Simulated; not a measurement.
Method: DFT PBE, scalar-relativistic, plane waves, PAW. All cells share a 420 eV cutoff and Γ-centred k meshes spaced at most about 0.3 Å⁻¹ (about 0.25 or finer for metals, 2π included). No spin polarisation.

Temperature and zero-point effects are left out.

**Question.** Order these relaxed structures of HfNb3F by energy, lowest first, with the energy over the lowest of them.
1.

Space group Pm-3m (No. 221). a = 4.412 Å, b = 4.412 Å, c = 4.412 Å, α = 90.00°, β = 90.00°, γ = 90.00°
```
atom  site  symmetry       x       y       z
  Hf    1a      m-3m  0.0000  0.0000  0.0000
  Nb    3c    4/mm.m  0.0000  0.5000  0.5000
   F    1b      m-3m  0.5000  0.5000  0.5000
```

2.

Space group P-6m2 (No. 187). a = 6.560 Å, b = 6.560 Å, c = 4.644 Å, α = 90.00°, β = 90.00°, γ = 120.00°
```
atom  site  symmetry       x       y       z
  Hf    1a      -6m2  0.0000  0.0000  0.0000
  Nb    3k       mm2  0.1352  0.8648  0.5000
   F    1d      -6m2  0.3333  0.6667  0.5000
```

3.

Space group P-6m2 (No. 187). a = 3.461 Å, b = 3.461 Å, c = 9.477 Å, α = 90.00°, β = 90.00°, γ = 120.00°
| atom | site | symmetry | x | y | z |
| --- | --- | --- | --- | --- | --- |
| Hf | 1a | -6m2 | 0.0000 | 0.0000 | 0.0000 |
| Nb | 2h | 3m. | 0.3333 | 0.6667 | 0.7652 |
| Nb | 1d | -6m2 | 0.3333 | 0.6667 | 0.5000 |
| F | 1b | -6m2 | 0.0000 | 0.0000 | 0.5000 |

4.

Space group P4mm (No. 99). a = 4.457 Å, b = 4.457 Å, c = 6.328 Å, α = 90.00°, β = 90.00°, γ = 90.00°
```csv
atom,site,symmetry,x,y,z
Hf,1b,4mm,0.5000,0.5000,0.5458
Nb,1b,4mm,0.5000,0.5000,0.0516
Nb,2c,2mm.,0.5000,0.0000,0.2805
F,1a,4mm,0.0000,0.0000,0.2659
```

**Answer.** 1 (0 meV/atom), 3 (368 meV/atom), 4 (575 meV/atom), 2 (950 meV/atom). Forms: cell 1 antiperovskite type, Pm-3m; cell 3 P-6m2; cell 4 P4mm; cell 2 P-6m2. Counting Hf or Nb atoms around F (for each partner element, those within 1.25 times its shortest distance or 1.15 times the sum of covalent radii, where it is the nearest in units of that sum or under 1.3): cell 1 has F 6; cell 3 has F 3; cell 4 has F 4; cell 2 has F 3. All come from invented guesses.

These runs have no spin–orbit coupling, which can matter for Hf. A magnetic state wasn't ruled out in cells without spin, among them Pm-3m, P-6m2 at 19.7 Å³/atom, P4mm, P-6m2 at 34.6 Å³/atom. Cells relaxed within their symmetry can be saddle points. Some types were kept out of the candidates beforehand, so the set may lack a known form.
